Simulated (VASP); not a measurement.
# Tc: generalised stacking fault

Tc, P6_3/mmc (no. 194), 8 atoms in the cell. PBE, constrained relaxations along a path; PAW potentials Tc_pv (PBE set).

Path: generalised stacking fault, a/3<10-10> on (0001); Layers in the cell: 8.

## Input

INCAR:
```
SYSTEM = Tc
PREC = Normal
ENCUT = 300
EDIFF = 1E-6
ISMEAR = 1
SIGMA = 0.2
LREAL = .FALSE.
LASPH = .TRUE.
NELM = 100
ALGO = Normal
LWAVE = .FALSE.
LCHARG = .FALSE.
IBRION = 2
NSW = 100
ISIF = 2
EDIFFG = -0.02
POTIM = 0.5
ISYM = 2
KPAR = 8
```

KPOINTS:
```
k-points
0
Gamma
  18 18 3
```

POSCAR.step1:
```
Tc
1.0
    2.7400000000      0.0000000000      0.0000000000
    1.3700000000      2.3729096064      0.0000000000
    0.0000000000      0.0000000000     17.5920000000
Tc
8
Selective dynamics
Direct
   -0.3333333333      0.6666666667      0.0000000000  F F T
    0.0000000000      0.0000000000      0.1250000000  F F T
   -0.3333333333      0.6666666667      0.2500000000  F F T
    0.0000000000      0.0000000000      0.3750000000  F F T
   -0.3333333333      0.6666666667      0.5000000000  F F T
    0.0000000000      0.0000000000      0.6250000000  F F T
   -0.3333333333      0.6666666667      0.7500000000  F F T
    0.0000000000      0.0000000000      0.8750000000  F F T
```

POSCAR.step2:
```
Tc
1.0
    2.7400000000      0.0000000000      0.0000000000
    1.3700000000      2.3729096064      0.0000000000
   -0.2740000000     -0.1581939738     17.5920000000
Tc
8
Selective dynamics
Direct
   -0.3333333333      0.6666666667      0.0000000000  F F T
    0.0083333333      0.0083333333      0.1250000000  F F T
   -0.3166666667      0.6833333333      0.2500000000  F F T
    0.0250000000      0.0250000000      0.3750000000  F F T
   -0.3000000000      0.7000000000      0.5000000000  F F T
    0.0416666667      0.0416666667      0.6250000000  F F T
   -0.2833333333      0.7166666667      0.7500000000  F F T
    0.0583333333      0.0583333333      0.8750000000  F F T
```

POSCAR.step3:
```
Tc
1.0
    2.7400000000      0.0000000000      0.0000000000
    1.3700000000      2.3729096064      0.0000000000
   -0.5480000000     -0.3163879475     17.5920000000
Tc
8
Selective dynamics
Direct
   -0.3333333333      0.6666666667      0.0000000000  F F T
    0.0166666667      0.0166666667      0.1250000000  F F T
   -0.3000000000      0.7000000000      0.2500000000  F F T
    0.0500000000      0.0500000000      0.3750000000  F F T
   -0.2666666667      0.7333333333      0.5000000000  F F T
    0.0833333333      0.0833333333      0.6250000000  F F T
   -0.2333333333      0.7666666667      0.7500000000  F F T
    0.1166666667      0.1166666667      0.8750000000  F F T
```

POSCAR.step4:
```
Tc
1.0
    2.7400000000      0.0000000000      0.0000000000
    1.3700000000      2.3729096064      0.0000000000
   -0.6850000000     -0.3954849344     17.5920000000
Tc
8
Selective dynamics
Direct
   -0.3333333333      0.6666666667      0.0000000000  F F T
    0.0208333333      0.0208333333      0.1250000000  F F T
   -0.2916666667      0.7083333333      0.2500000000  F F T
    0.0625000000      0.0625000000      0.3750000000  F F T
   -0.2500000000      0.7500000000      0.5000000000  F F T
    0.1041666667      0.1041666667      0.6250000000  F F T
   -0.2083333333      0.7916666667      0.7500000000  F F T
    0.1458333333      0.1458333333      0.8750000000  F F T
```

POSCAR.step5:
```
Tc
1.0
    2.7400000000      0.0000000000      0.0000000000
    1.3700000000      2.3729096064      0.0000000000
   -0.8220000000     -0.4745819213     17.5920000000
Tc
8
Selective dynamics
Direct
   -0.3333333333      0.6666666667      0.0000000000  F F T
    0.0250000000      0.0250000000      0.1250000000  F F T
   -0.2833333333      0.7166666667      0.2500000000  F F T
    0.0750000000      0.0750000000      0.3750000000  F F T
   -0.2333333333      0.7666666667      0.5000000000  F F T
    0.1250000000      0.1250000000      0.6250000000  F F T
   -0.1833333333      0.8166666667      0.7500000000  F F T
    0.1750000000      0.1750000000      0.8750000000  F F T
```

POSCAR.step6:
```
Tc
1.0
    2.7400000000      0.0000000000      0.0000000000
    1.3700000000      2.3729096064      0.0000000000
   -1.0960000000     -0.6327758950     17.5920000000
Tc
8
Selective dynamics
Direct
   -0.3333333333      0.6666666667      0.0000000000  F F T
    0.0333333333      0.0333333333      0.1250000000  F F T
   -0.2666666667      0.7333333333      0.2500000000  F F T
    0.1000000000      0.1000000000      0.3750000000  F F T
   -0.2000000000      0.8000000000      0.5000000000  F F T
    0.1666666667      0.1666666667      0.6250000000  F F T
   -0.1333333333      0.8666666667      0.7500000000  F F T
    0.2333333333      0.2333333333      0.8750000000  F F T
```

POSCAR.step7:
```
Tc
1.0
    2.7400000000      0.0000000000      0.0000000000
    1.3700000000      2.3729096064      0.0000000000
   -1.3700000000     -0.7909698688     17.5920000000
Tc
8
Selective dynamics
Direct
   -0.3333333333      0.6666666667      0.0000000000  F F T
    0.0416666667      0.0416666667      0.1250000000  F F T
   -0.2500000000      0.7500000000      0.2500000000  F F T
    0.1250000000      0.1250000000      0.3750000000  F F T
   -0.1666666667      0.8333333333      0.5000000000  F F T
    0.2083333333      0.2083333333      0.6250000000  F F T
   -0.0833333333      0.9166666667      0.7500000000  F F T
    0.2916666667      0.2916666667      0.8750000000  F F T
```

Commands (each step's output is kept before the next begins):
```
cat potpaw_PBE.64/Tc_pv/POTCAR > POTCAR
# POSCAR: c tilted by 0 of a/3<10-10> on (0001)
cp POSCAR.step1 POSCAR
mpirun -np 8 vasp_std > vasp.out
# POSCAR: c tilted by 0.2 of a/3<10-10> on (0001)
cp POSCAR.step2 POSCAR
mpirun -np 8 vasp_std > vasp.out
# POSCAR: c tilted by 0.4 of a/3<10-10> on (0001)
cp POSCAR.step3 POSCAR
mpirun -np 8 vasp_std > vasp.out
# POSCAR: c tilted by 0.5 of a/3<10-10> on (0001)
cp POSCAR.step4 POSCAR
mpirun -np 8 vasp_std > vasp.out
# POSCAR: c tilted by 0.6 of a/3<10-10> on (0001)
cp POSCAR.step5 POSCAR
mpirun -np 8 vasp_std > vasp.out
# POSCAR: c tilted by 0.8 of a/3<10-10> on (0001)
cp POSCAR.step6 POSCAR
mpirun -np 8 vasp_std > vasp.out
# POSCAR: c tilted by 1 of a/3<10-10> on (0001)
cp POSCAR.step7 POSCAR
mpirun -np 8 vasp_std > vasp.out
```

## Result

- Unstable fault energy (mJ/m²): 546
- Energy at the end of the slip (mJ/m²): 238
- Ionic steps, all stages: 60
- Electronic steps, all stages: 619

Energy along the slip:

| Share of the slip | Fault energy (mJ/m²) |
|---|---|
| 0 | 0 |
| 0.2 | 156 |
| 0.4 | 417 |
| 0.5 | 508 |
| 0.6 | 545 |
| 0.8 | 454 |
| 1 | 238 |

Limits: the faults repeat once a cell, and the in-plane lattice is that of the given cell.

VASP 6.6.1 took 2960 s on 8 cores (AMD EPYC 7R13 (Zen 3)), a shared host.
